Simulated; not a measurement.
Runs of the program on CoS. All rows change the cell; the cell of one of them follows. The structure is cubic, space group Pm-3m (No. 221). The conventional cell has a = 3.110 Å, b = 3.110 Å, c = 3.110 Å, α = 90.00°, β = 90.00°, γ = 90.00°. Co (site symmetry m-3m) has 8 S at 2.69 Å as nearest neighbours. S (site symmetry m-3m) has 8 Co at 2.69 Å as nearest neighbours. Measurements of this composition are mostly on another form, of space group No. 194.

| level | spin | U | k mesh | gap on the mesh (eV) | pressure (GPa) | moment (μB) |
| --- | --- | --- | --- | --- | --- | --- |
| PBEsol+U | collinear, antiferromagnetic start | Co d U = 7 eV | 4 × 4 × 6 | none | 0.9 | 0.00 |
| LDA+U | collinear, ferrimagnetic start | Co d U = 6 eV | 4 × 4 × 6 | none | -5.9 | 0.12 |
| LDA+U | collinear, antiferromagnetic start | Co d U = 5 eV | 5 × 5 × 5 | 0.17 | (a) | 0.00 |
| PBEsol+U | collinear, antiferromagnetic start | Co d U = 4 eV | 6 × 6 × 3 | none | (b) | 0.00 |
| LDA+U | collinear, antiferromagnetic start | Co d U = 6 eV | 4 × 4 × 6 | none | -5.9 | 0.00 |

Alike in all rows: task single point; potentials or basis built-in PAW; cell another cell of the same crystal, with 4 atoms; cutoff (eV) 420; smearing gaussian 0.05 eV.

Task: Estimate the missing entries.

Result: (a) -11.1; (b) -8.2.

Caveats: the magnetic or orbital state may not be the lowest; the PAW data sets come from PBE, with cores solved anew for the run's functional, which leaves a small shift of forces and pressure; odd divisions of the mesh miss points on the zone boundary, where band edges often lie, so the gap on the mesh can be too wide (some runs).

A k mesh can miss the band edges.

A gap of «none» marks a metal or a gap under the smearing width.

Not every run made on this cell is shown here.

Wall times with 4 atoms in the input: LDA+U single point (3 runs), 8.7 to 24 s each; PBEsol+U single point (2 runs), 11 to 21 s each. They ran on 2 threads of Intel Xeon at 2.7 GHz. Launch command: `dft run input.yaml --threads 2 --pin off --max-ram 5632MiB --backend cpu --events-out ev --progress --plain --runs-dir out`. The times give a sense of scale, and aren't a controlled comparison. The hosts were shared, and the program was a development build.
